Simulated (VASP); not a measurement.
A run of VASP 6.6.1 is set up as follows.

POSCAR

```
MgTe
1.0
    0.0676798016      3.3007913452      3.3007913452
    3.3007913452      0.0676798016      3.3007913452
    3.3007913452      3.3007913452      0.0676798016
Mg Te
1 1
Direct
    0.0016660895      0.0016660895      0.0016660895
    0.2483339105      0.2483339105      0.2483339105
```

File INCAR.step1:

```
SYSTEM = MgTe
ALGO     = Normal         ! electronic algorithm
EDIFF    = 1E-5           ! SCF threshold, eV
ENCUT    = 520            ! plane-wave cutoff, eV
GGA      = PE             ! functional
ISIF     = 2              ! what is computed and relaxed
ISMEAR   = 0              ! smearing method
LASPH    = .TRUE.         ! aspherical terms in the spheres
LCHARG   = .FALSE.        ! write CHGCAR
LREAL    = .FALSE.        ! projectors in reciprocal space
LWAVE    = .TRUE.         ! write WAVECAR
NBANDS   = 11             ! bands
NELM     = 100            ! most SCF steps
PREC     = Accurate       ! precision mode
SIGMA    = 0.01           ! smearing width, eV
```

File INCAR.step2:

```
SYSTEM = MgTe
ALGO     = Normal         ! electronic algorithm
EDIFF    = 1E-6           ! SCF threshold, eV
ENCUT    = 520            ! plane-wave cutoff, eV
GGA      = PE             ! functional
HFSCREEN = 0.2079         ! screening, 1/A
ISIF     = 2              ! what is computed and relaxed
ISMEAR   = 0              ! smearing method
ISTART   = 1            
LASPH    = .TRUE.         ! aspherical terms in the spheres
LCHARG   = .FALSE.        ! write CHGCAR
LHFCALC  = .TRUE.         ! exact exchange
LREAL    = .FALSE.        ! projectors in reciprocal space
LWAVE    = .FALSE.        ! write WAVECAR
NBANDS   = 11             ! bands
NELM     = 100            ! most SCF steps
PREC     = Accurate       ! precision mode
PRECFOCK = Normal       
SIGMA    = 0.01           ! smearing width, eV
```

The input KPOINTS:

```
k-points
0
G
  6 6 6
  0 0 0
```

Potentials or basis: VASP PAW PBE potentials, release 64 (Mg, Te).

Run with:

```bash
$ cat potpaw_PBE.64/Mg/POTCAR potpaw_PBE.64/Te/POTCAR > POTCAR
$ cp INCAR.step1 INCAR
$ mpirun -np 1 vasp_std > vasp.out
$ cp INCAR.step2 INCAR
$ mpirun -np 1 vasp_std > vasp.out
```

**Question.** Predict the band gap on the k mesh.

**Answer.** 2.94 eV, direct.

**Question.** Predict the pressure.

**Answer.** -1.3 GPa.

Forces on the atoms (eV/Å):
```
Mg  -0.002 -0.002 -0.002
Te   0.002  0.002  0.002
```

Caveat: the PAW data sets were made with another functional, which shifts forces and pressure a little; spin-orbit coupling is left out, which moves the levels of the heavy elements.

Time and hardware: the HSE06 single point behind this (2 atoms in its input) took 28 min on one MPI rank of Intel Xeon Platinum 8559C (Emerald Rapids). The host was shared with other jobs.
